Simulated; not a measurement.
input.yaml

```yaml
crystal:
  lattice:
    - [2.4469372584, 0.0, 0.0]
    - [0.0, 2.4469372584, 0.0]
    - [0.0, 0.0, 2.4469372584]
  atoms:
    - { symbol: V, position: [0.0, 0.0, 0.0] }
hamiltonian:
  xc: pbe
  pseudopotentials:
    kind: paw
    paw:
      V: "pseudopotentials/V.paw"
basis:
  ecutwfc: 420
  fft_grid_basis: typed
kpoints:
  mp_grid: { grid: [21, 21, 21], shift: [0, 0, 0] }
magnetization:
  spin_polarized: false
scf:
  occupations: { method: fermi_dirac, width: 0.1 }
output:
  stress: true
```

and its output:

```
Engine: dft, x86_64-unknown-linux-gnu
Pseudopotentials: kind: paw
Pseudopotential: V, paw, valence charge 13, recommended cutoff 420 eV (normal) 
Functional definition: PBE
  parameter kappa = 0.804
  parameter beta = 0.06672455060314922
  exchange = pbe_x(kappa = kappa, mu = beta*pi^2/3)
  correlation = pbe_c(beta = beta)
Crystal: 1 atoms, lattice volume = 14.651 Å³
Basis set: ecut = 420 eV, 257 PW (Γ)
Bands: 11, of which v1, the nominal top of the filled ones, is band 7 counted from 1 (6 counted from 0)
Symmetry: 48 space group operations
Space group: Pm-3m (ITA 221), of the structure as read, at distance tolerance 2.4e-5 Å
k-points: 286 of 9261
Non-local potential: V, projectors of the file, l = 0: 3, l = 1: 2, l = 2: 3, l = 3: 1
PAW form: soft (Blöchl's): semilocal exchange-correlation on the pseudo side does not see the compensation charge
PAW one-centre angular grid: V, 590 points (default); XC on 64 Gauss nodes
Initial density: superposition of atomic densities (neutral atoms: chi_scale 0, normalization atom), corrected by the library's trained network
Initial wavefunctions: pseudopotential atomic-orbital guess
Functional: x = pbe(κ = 0.804, μ = 0.2195149727645171), c = pbe(β = 0.06672455060314922)
SCF iter   1: F=—  HF=-2911.587690 eV  |F-HF|=—  |Δ(HF+E_count)|=         —  Δρ=6.57e-3  dr2=5.70e-3  ethr=1.77e-3  ⟨swp⟩=4.0  Hψ=15698  notcnv=0
SCF iter   2: F=—  HF=-2911.586455 eV  |F-HF|=—  |Δ(HF+E_count)|=   1.24e-3  Δρ=2.26e-3  dr2=6.41e-4  ethr=4.39e-5  ⟨swp⟩=2.0  Hψ=6191  notcnv=0
SCF iter   3: F=—  HF=-2911.586281 eV  |F-HF|=—  |Δ(HF+E_count)|=   1.74e-4  Δρ=6.01e-4  dr2=3.03e-5  ethr=4.93e-6  ⟨swp⟩=1.7  Hψ=3460  notcnv=0
SCF iter   4: F=—  HF=-2911.586271 eV  |F-HF|=—  |Δ(HF+E_count)|=   9.62e-6  Δρ=1.27e-4  dr2=1.69e-6  ethr=2.33e-7  ⟨swp⟩=2.1  Hψ=4016  notcnv=0
iter 5 did not close the SCF: its close was put off for the readings that it lacked (scf_convergence_deferred on its scf_iter line)
SCF iter   5: F=-2911.586271 eV  HF=-2911.586271 eV  |F-HF|=2.21e-8  |Δ(HF+E_count)|=   1.46e-7  Δρ=1.84e-5  dr2=3.37e-8  ethr=1.30e-8  ⟨swp⟩=2.4  Hψ=4396  notcnv=0
SCF iter   6: F=-2911.586271 eV  HF=-2911.586271 eV  |F-HF|=5.32e-10  |Δ(HF+E_count)|=   3.81e-9  Δρ=2.65e-6  dr2=7.66e-10  ethr=2.59e-10  ⟨swp⟩=1.5  Hψ=9212  notcnv=0
SCF 1 converged in 6 iterations: F = -2911.586271 eV  dr2 = 7.66e-10
SCF converged after 6 iterations
Free energy (F): -2911.586271 eV
Harris-Foulkes:  -2911.586271 eV  (|F-HF|=5.32e-10)
Internal energy: -2911.541173 eV  (E = F + TS)
E sigma→0 (E₀):  -2911.563722 eV
Entropy (-TS):   -0.045098 eV (-45.098 meV/atom)
Fermi energy:    15.150014 eV
--- Per-component energies (eV) ---
  E_band       = -163.731365
  E_kinetic    = 336.686861
  E_local      = -1007.932475  (includes V_loc(G=0)·N_el)
  E_nonlocal   = -42.942994
  E_hartree    = 457.685184
  E_xc         = -129.833088
  E_vxc        = -164.561692  (∫ρ·V_xc dr)
  E_paw        = -1114.323398  (= ΣΔE_a)
  E_vpaw       = -200.350493  (= ΣTr[D̂ρ^β])
  E_aug_tail   = 0.000264  (compensation charges beyond the density's cutoff)
  E_ewald      = -1410.881527
  E_smearing   = -0.045098  (= −TS)
  E_closure    = 0.000000  (closes the sum)
  Σ components = -2911.586271   (vs F -2911.586271, Δ=0.00e0)
--- Stress (GPa, compression-positive) ---
        0.529477       0.000000       0.000000
        0.000000       0.529477       0.000000
        0.000000       0.000000       0.529477
  P = ⅓ Tr σ = 0.5295 GPa (5.295 kbar)
```

Time and hardware: the PBE equation of state behind this took 6.9 s (wall time) on one thread (processor not recorded). The program was a development build.
